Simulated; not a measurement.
Theory: DFT PBE, scalar-relativistic, plane waves, PAW. Cutoff 420 eV, Γ-centred meshes of about 0.25 Å⁻¹ or finer for metals and 0.3 Å⁻¹ for insulators (2π included), Gaussian smearing. No spin polarisation.

Relaxed forms of Tl₂S:

Cell 1.

```cif
data_structure
_symmetry_space_group_name_H-M 'R-3m:H'
_symmetry_Int_Tables_number 166
_cell_length_a 5.7926
_cell_length_b 5.7926
_cell_length_c 9.6445
_cell_angle_alpha 90.000
_cell_angle_beta 90.000
_cell_angle_gamma 120.000
_cell_volume 280.26
loop_
_atom_site_label
_atom_site_type_symbol
_atom_site_symmetry_multiplicity
_atom_site_Wyckoff_symbol
_atom_site_fract_x
_atom_site_fract_y
_atom_site_fract_z
_atom_site_occupancy
Tl1 Tl 6 c 0.33333 0.66667 0.87352 1
S1 S 3 b 0.33333 0.66667 0.16667 1
```

Cell 2.

```cif
data_structure
_symmetry_space_group_name_H-M 'Fm-3m'
_symmetry_Int_Tables_number 225
_cell_length_a 7.3752
_cell_length_b 7.3752
_cell_length_c 7.3752
_cell_angle_alpha 90.000
_cell_angle_beta 90.000
_cell_angle_gamma 90.000
_cell_volume 401.17
loop_
_atom_site_label
_atom_site_type_symbol
_atom_site_symmetry_multiplicity
_atom_site_Wyckoff_symbol
_atom_site_fract_x
_atom_site_fract_y
_atom_site_fract_z
_atom_site_occupancy
Tl1 Tl 8 c 0.25000 0.75000 0.75000 1
S1 S 4 b 0.50000 0.00000 0.00000 1
```

Cell 3.

```cif
data_structure
_symmetry_space_group_name_H-M 'P-6m2'
_symmetry_Int_Tables_number 187
_cell_length_a 4.0576
_cell_length_b 4.0576
_cell_length_c 15.1218
_cell_angle_alpha 90.000
_cell_angle_beta 90.000
_cell_angle_gamma 120.000
_cell_volume 215.62
loop_
_atom_site_label
_atom_site_type_symbol
_atom_site_symmetry_multiplicity
_atom_site_Wyckoff_symbol
_atom_site_fract_x
_atom_site_fract_y
_atom_site_fract_z
_atom_site_occupancy
Tl1 Tl 2 h 0.33333 0.66667 0.88140 1
S1 S 1 a 0.00000 0.00000 0.00000 1
```

Their energies and Kohn–Sham gaps, in order of energy:

| row | ΔE (meV/atom) | gap on mesh (eV) |
| --- | --- | --- |
| a | 0 | 1.87 |
| b | 72 | 0.64 |
| c | 94 | none |

Question: Which row belongs to which cell?

Answer: Row a is cell 3, row b is cell 1, row c is cell 2. Counting S atoms around Tl (those within 1.25 times the shortest such distance or 1.15 times the sum of covalent radii; a plus sign parts nearer from farther groups; the shortest distance is added where it is long for a bond): cell 1 (R-3m, 31.1 Å³/atom) has Tl 1+3; cell 2 (anti-fluorite type, Fm-3m, 33.4 Å³/atom) has Tl 4 from 3.2 Å; cell 3 (P-6m2, 71.9 Å³/atom) has Tl 3 from 3.0 Å.

Gaps are read on each cell's k mesh and can be smaller between its points; Kohn–Sham gaps at this level usually fall short of measured ones, and a small gap can close altogether. No dispersion correction is applied, so the spacing and binding between layers, chains or molecules are poorly described (P-6m2), and this can change margins and order among such cells. Spin–orbit coupling, which can matter for Tl, is left out. The zero gap of Fm-3m may come from the functional, which often closes small gaps. With atoms moved at random, cell 3 came back. Cell 1 and cell 2 had no clear such test and can be saddle points.

Run times: 3 of the runs behind this (PBE cell relaxation; inputs of 3 atoms) needed 13 to 42 s of wall time each, on one thread of AMD EPYC 9R45 (Zen 5). Launch command: `dft run input.yaml --threads 1 --pin off --max-ram 2560MiB --backend cpu --events-out ev --progress --plain --runs-dir out`. The hosts were shared with other jobs. The program was a development build.
